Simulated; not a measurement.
**Settings compared: ZrSn2**

Input:

```yaml
crystal:
  lattice:
    - [4.26969763, 0.07524839, -0.11123985]
    - [1.98616048, -8.22796938, -0.11161058]
    - [0.11039783, -0.02812077, -4.11971884]
  atoms:
    - { symbol: Sn, position: [0.756235, 0.503537, 0.805554] }
    - { symbol: Sn, position: [0.264756, 0.490606, 0.309073] }
    - { symbol: Zr, position: [0.08512, 0.806848, 0.708869] }
    - { symbol: Zr, position: [0.905889, 0.241962, 0.271232] }
    - { symbol: Sn, position: [0.461873, 0.140388, 0.732165] }
    - { symbol: Sn, position: [0.590366, 0.89925, 0.290252] }
kpoints:
  mp_grid: { grid: [4, 2, 5], shift: [0.0, 0.5, 0.0] }
magnetization:
  spin_polarized: false
scf:
  occupations: { method: fermi_dirac }
hamiltonian:
  pseudopotentials: { kind: paw }
  xc: r2scan
basis:
  ecutwfc: 500
output:
  forces: true
  stress: true
  eigenvalues: true
```

Launch command:

```bash
dft run input.yaml --threads 1 --pin off --max-ram 2560MiB --backend cpu --events-out ev --progress --plain --runs-dir out
```

Origin of the cell: a known structure type with other elements, at an estimated volume, so it need not be a known compound.

The smearing width isn't typed, so it takes its default of 0.1 eV.

Output of this run (shortened):

```
Pseudopotentials: kind: paw
Pseudopotential: Sn, paw, valence charge 14, recommended cutoff 500 eV (meta_gga), Sn.paw
Pseudopotential: Zr, paw, valence charge 12, recommended cutoff 500 eV (meta_gga), Zr.paw
Functional definition: r2SCAN
  exchange = r2scan_x(k0 = k0, k1 = k1, a1 = a1)
  correlation = r2scan_c
Crystal: 6 atoms, lattice volume = 145.236 Å³
Basis set: ecut = 500 eV, 3691 PW (Γ), exchange–correlation on 128×256×128 points (64 copies of the dense FFT grid, shifted against one another)
Bands: 48, of which v1, the nominal top of the filled ones, is band 40 counted from 1 (39 counted from 0)
Symmetry: 1 space group operations
Space group: P1 (ITA 1), of the structure as read, at distance tolerance 5.3e-5 Å
[… 7 lines left out …]
Initial density: superposition of atomic densities (neutral atoms: chi_scale 0, normalization atom), corrected by the library's trained network
Functional: x = r2scan, c = r2scan; τ floored in thin density (d = 2e-4 eV/Å³)
SCF iter   1: F=—  HF=-32545.892391 eV  Δρ=7.33e-3  dr2=1.25e-1  dr2_τ=2.34e-2
SCF iter   2: F=—  HF=-32545.981475 eV  Δρ=4.13e-3  dr2=3.41e-2  dr2_τ=1.24e-3
SCF iter   3: F=—  HF=-32545.981784 eV  Δρ=9.38e-4  dr2=2.42e-3  dr2_τ=1.48e-4
SCF iter   4: F=—  HF=-32545.982128 eV  Δρ=3.14e-4  dr2=3.59e-4  dr2_τ=3.99e-5
SCF iter   5: F=—  HF=-32545.982177 eV  Δρ=1.09e-4  dr2=5.36e-5  dr2_τ=2.32e-6
SCF iter   6: F=—  HF=-32545.982184 eV  Δρ=4.28e-5  dr2=4.49e-6  dr2_τ=4.40e-7
SCF iter   7: F=—  HF=-32545.982185 eV  Δρ=1.79e-5  dr2=8.61e-7  dr2_τ=2.67e-8
SCF iter   8: F=-32545.982186 eV  HF=-32545.982186 eV  Δρ=5.41e-6  dr2=7.59e-8  dr2_τ=1.89e-9
SCF 1 converged in 8 iterations: F = -32545.982186 eV  dr2 = 7.59e-8
SCF converged after 8 iterations
Free energy (F): -32545.982186 eV
Harris-Foulkes:  -32545.982186 eV  (|F-HF|=9.67e-9)
Internal energy: -32545.910977 eV  (E = F + TS)
E sigma→0 (E₀):  -32545.946581 eV
Entropy (-TS):   -0.071209 eV (-11.868 meV/atom)
Fermi energy:    12.934291 eV
--- Per-component energies (eV) ---
  E_band       = -504.082251
  E_kinetic    = 1415.390822
  E_local      = -4585.009939  (includes V_loc(G=0)·N_el)
  E_nonlocal   = 30.445651
  E_hartree    = 2526.636536
  E_xc         = -1810.420090
  E_vxc        = -841.389453  (∫ρ·V_xc dr)
  E_paw        = -22585.906362  (= ΣΔE_a)
  E_vpaw       = -1628.363765  (= ΣTr[D̂ρ^β])
  E_aug_tail   = 0.000018  (compensation charges beyond the density's cutoff)
  E_vtau       = 51.579913  (kinetic-family band-sum trace: ∫τ·v_τ [+ j·A + Jᵃ·Aᵃ] dr)
  E_ewald      = -7539.659409
  E_core_change = 2.611796  (= ΣΔE_core)
  E_smearing   = -0.071209  (= −TS)
  Σ components = -32545.982186   (vs F -32545.982186, Δ=0.00e0)
--- Forces (eV/Å), atoms counted from 1 ---
  atom   1  Sn     0.102663    -1.106050     0.653422
  atom   2  Sn     0.336245    -1.328174     0.184602
  atom   3  Zr     0.894987     0.528876    -1.715255
  atom   4  Zr    -0.030542     1.652177     0.223283
  atom   5  Sn    -0.535160    -0.590408    -1.779911
  atom   6  Sn    -0.768245     0.843510     2.433905
  max |Σ_I F_I| component: 6.98e-5 eV/Å
--- Stress (GPa, compression-positive) ---
        0.140140      -1.638534       2.283055
       -1.638534       0.527105      -0.290200
        2.283055      -0.290200       3.305077
  P = ⅓ Tr σ = 1.3241 GPa (13.241 kbar)
```

The same input was run again with these changes:

1. `scf.eigensolver.kind` default → davidson; `scf.occupations.width` default → 0.01
2. `scf.mixing.algorithm` default → anderson; `scf.mixing.beta` default → 0.05; `scf.initial_density.chi_scale` default → 0.1; `magnetization` { spin_polarized: false } → { spin_polarized: true } (starts: random); typed moments: Sn1 4, Sn2 -0.5, Zr3 -0.5, Zr4 1, Sn5 -0.5, Sn6 4
3. `scf.lower_state_search` default → light
4. `accuracy` default → low

```json
{"run": "base", "end": "converged", "SCF iterations": "8", "P (GPa)": "1.32", "max force component (eV/Å)": "2.434", "gap on mesh (eV)": "–", "moment (μB)": "–", "ΔE(σ→0) (meV/atom)": "0"}
{"run": "1", "end": "converged", "SCF iterations": "9", "P (GPa)": "1.31", "max force component (eV/Å)": "2.446", "gap on mesh (eV)": "0.05", "moment (μB)": "–", "ΔE(σ→0) (meV/atom)": "-0.35"}
{"run": "2", "end": "cut by time", "SCF iterations": "37", "P (GPa)": "–", "max force component (eV/Å)": "–", "gap on mesh (eV)": "–", "moment (μB)": "–", "ΔE(σ→0) (meV/atom)": "–"}
{"run": "3", "end": "converged", "SCF iterations": "8", "P (GPa)": "1.32", "max force component (eV/Å)": "2.434", "gap on mesh (eV)": "–", "moment (μB)": "–", "ΔE(σ→0) (meV/atom)": "0.00"}
{"run": "4", "end": "converged", "SCF iterations": "8", "P (GPa)": "1.32", "max force component (eV/Å)": "2.434", "gap on mesh (eV)": "–", "moment (μB)": "–", "ΔE(σ→0) (meV/atom)": "0.08"}
```

Energies are compared only where functional, datasets, charge and starting cell are the same.

Caveats of the base run: no moments, though an odd count or open d shells may carry them; the k mesh is coarse if the cell is a metal.

The base run took 35 s of wall time on 1 CPU thread(s) of a shared host, from the program's own first density.
